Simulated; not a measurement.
An input (plane waves, PAW) for GdMg3 (AuCu3-type structure) that has something wrong with it:

```yaml
crystal:
  lattice:
    - [4.6970531488, 0.0, 4.6970531488]
    - [0.0, 4.6970531488, 4.6970531488]
    - [0.0, 0.0, 9.3941062976]
  atoms:
    - { symbol: Gd, position: [0.0, 0.0, 0.0], spin: 7.0 }
    - { symbol: Mg, position: [0.0, 0.5, 0.0] }
    - { symbol: Mg, position: [0.5, 0.5, 0.5] }
    - { symbol: Mg, position: [0.5, 0.0, 0.0] }
    - { symbol: Gd, position: [0.0, 0.0, 0.5], spin: -7.0 }
    - { symbol: Mg, position: [0.0, 0.5, 0.5] }
    - { symbol: Mg, position: [0.5, 0.5, 0.0] }
    - { symbol: Mg, position: [0.5, 0.0, 0.5] }
basis:
  ecutwfc: "80 eV"
  ecutrho_ratio: 4
kpoints:
  mp_grid: { grid: [6, 6, 3] }
hamiltonian:
  xc: pbe
  hubbard: { sites: [{ species: Gd, l: f, u_eff: 6.0 }] }
scf:
  occupations: { method: gaussian, width: 0.05 }
  max_iter: 75
output:
  forces: true
  stress: true
magnetization:
  spin_polarized: true
```

Launched as:
```sh
dft run input.yaml --threads 2 --pin off --max-ram 2662MiB --backend cpu --events-out ev --progress --plain --runs-dir out
```

What the program printed:

```
Warning: basis.ecutwfc = 80 eV is below the records' recommended 420 eV, and the density's cutoff is lower with it unless basis.ecutrho_ratio is high enough to keep the records' density cutoff: compare with a run at a higher cutoff
Warning: basis.ecutrho_ratio = 4 (ecutrho = 320 eV) is below the records' recommended 1680 eV
```

```
SCF iter   1: F=—  HF=-27291.987803 eV  |F-HF|=—  |Δ(HF+E_count)|=         —  Δρ=6.21e-1 (↑6.21e-1 ↓6.21e-1)  dr2=1.76e3  dr2_m=1.55e2  M=0.000 μB ∫|m|=1.069 μB
Mixer restart at iter 1: flushing history
SCF iter   2: F=—  HF=-27331.554686 eV  |F-HF|=—  |Δ(HF+E_count)|=    3.96e1  Δρ=4.51e-1 (↑4.51e-1 ↓4.51e-1)  dr2=9.74e2  dr2_m=7.61e1  M=0.000 μB ∫|m|=1.098 μB
SCF iter   3: F=—  HF=-27166.006575 eV  |F-HF|=—  |Δ(HF+E_count)|=    1.66e2  Δρ=5.21e-2 (↑5.21e-2 ↓5.21e-2)  dr2=1.62e1  dr2_m=3.51e-2  M=0.000 μB ∫|m|=0.496 μB
SCF iter   4: F=—  HF=-27157.766016 eV  |F-HF|=—  |Δ(HF+E_count)|=    8.24e0  Δρ=1.56e-2 (↑1.56e-2 ↓1.56e-2)  dr2=6.14e0  dr2_m=1.38e-2  M=0.000 μB ∫|m|=0.205 μB
SCF iter   5: F=—  HF=-27158.100780 eV  |F-HF|=—  |Δ(HF+E_count)|=   3.35e-1  Δρ=1.40e-2 (↑1.40e-2 ↓1.40e-2)  dr2=5.40e0  dr2_m=7.20e-3  M=0.000 μB ∫|m|=0.092 μB
SCF iter   6: F=—  HF=-27157.000295 eV  |F-HF|=—  |Δ(HF+E_count)|=    1.10e0  Δρ=6.60e-3 (↑6.60e-3 ↓6.60e-3)  dr2=1.18e0  dr2_m=1.59e-3  M=0.000 μB ∫|m|=0.073 μB
SCF iter   7: F=—  HF=-27156.719622 eV  |F-HF|=—  |Δ(HF+E_count)|=   2.81e-1  Δρ=8.09e-4 (↑8.09e-4 ↓8.09e-4)  dr2=1.11e-2  dr2_m=1.39e-4  M=0.000 μB ∫|m|=0.038 μB
...
SCF iter  10: F=—  HF=-27156.718093 eV  |F-HF|=—  |Δ(HF+E_count)|=   8.49e-6  Δρ=2.89e-5 (↑2.89e-5 ↓2.89e-5)  dr2=1.31e-5  dr2_m=4.01e-7  M=0.000 μB ∫|m|=0.002 μB
SCF iter  11: F=—  HF=-27156.718091 eV  |F-HF|=—  |Δ(HF+E_count)|=   2.37e-6  Δρ=4.85e-6 (↑4.85e-6 ↓4.85e-6)  dr2=2.20e-7  dr2_m=1.89e-8  M=0.000 μB ∫|m|=0.001 μB
SCF iter  12: F=—  HF=-27156.718091 eV  |F-HF|=—  |Δ(HF+E_count)|=   9.23e-9  Δρ=7.83e-7 (↑7.83e-7 ↓7.83e-7)  dr2=6.66e-9  dr2_m=5.12e-10  M=0.000 μB ∫|m|=0.000 μB
SCF iter  13: F=-27156.718091 eV  HF=-27156.718091 eV  |F-HF|=1.46e-11  |Δ(HF+E_count)|=  5.53e-10  Δρ=1.36e-7 (↑1.36e-7 ↓1.36e-7)  dr2=6.96e-11  dr2_m=2.22e-11  M=0.000 μB ∫|m|=0.000 μB
```

```
SCF 1 converged in 13 iterations: F = -27156.718091 eV  dr2 = 6.96e-11
the search or the solves at the SCF's close seem to have found levels that the self-consistency loop had missed (the run counts 4). By its estimate they hold under 1e-12 electrons; where the run keeps them, the occupations were computed again with them
SCF converged after 13 iterations
Magnetization: 0.0000 μB (48.0000 up, 48.0000 down)
Absolute magnetization: 0.0000 μB (∫|ρ↑−ρ↓|, with the PAW one-centre terms)
Per-site moments (μB) at R_I (Å): [(0.00001, 1.37004), (0.00000, 1.37004), (0.00000, 1.37004), (0.00000, 1.37004), (-0.00001, 1.37004), (0.00000, 1.37004), (0.00000, 1.37004), (0.00000, 1.37004)]
Free energy (F): -27156.718091 eV
E sigma→0 (E₀):  -27156.711919 eV
Entropy (-TS):   -0.012343 eV (-1.543 meV/atom)
Fermi energy:    7.577293 eV
--- Forces (eV/Å), atoms counted from 1 ---
  atom   1  Gd     0.00000000     0.00000000     0.00000000
  atom   2  Mg     0.00000000     0.00000000     0.00000000
  atom   3  Mg     0.00000000     0.00000000     0.00000000
  atom   4  Mg     0.00000000     0.00000000     0.00000000
  atom   5  Gd     0.00000000     0.00000000     0.00000000
  atom   6  Mg     0.00000000     0.00000000     0.00000000
  atom   7  Mg     0.00000000     0.00000000     0.00000000
  atom   8  Mg     0.00000000     0.00000000     0.00000000
--- Stress (GPa, compression-positive) ---
     -123.596413       0.000000       0.000000
        0.000000    -123.596413       0.000000
        0.000000       0.000000    -123.596413
  P = ⅓ Tr σ = -123.5964 GPa (-1235.964 kbar)
```

Q: What is wrong with it?

A: A cutoff far too low. Against the sound input: basis.ecutwfc: 420 → "80 eV" (the cap on iterations is only a precaution).

The run converged all the same; its pressure of -124 GPa shows the fault against the sound run's. Its energy lies 381380 meV/atom from the sound one. Run time: 3.6 s on 2 threads of Arm Neoverse V2, on a shared host, peak memory 0.33 GiB. The run before the change (PBE+U (U_eff = 6 eV on Gd 4f), 420 eV, 6×6×3 mesh) gave:

```tsv
run	P (GPa)	gap on the mesh (eV)	cell moment (μB)	largest force component (eV/Å)
sound	0.0	metal	0.00	0.000
spoiled	-123.6	metal	0.00	0.000
```

The two runs also differ in their start: the sound one had the moments 8.29, 0.00, 0.00, 0.00, -8.29, 0.00, 0.00, 0.00 μB typed, and went on from the state of an earlier run.

The start was a prototype's sites filled with these elements. The Crystallography Open Database lists the compound in space group Fm-3m, so this is a trial structure.

Of that run: The run wasn't fully tested for a lower electronic state.
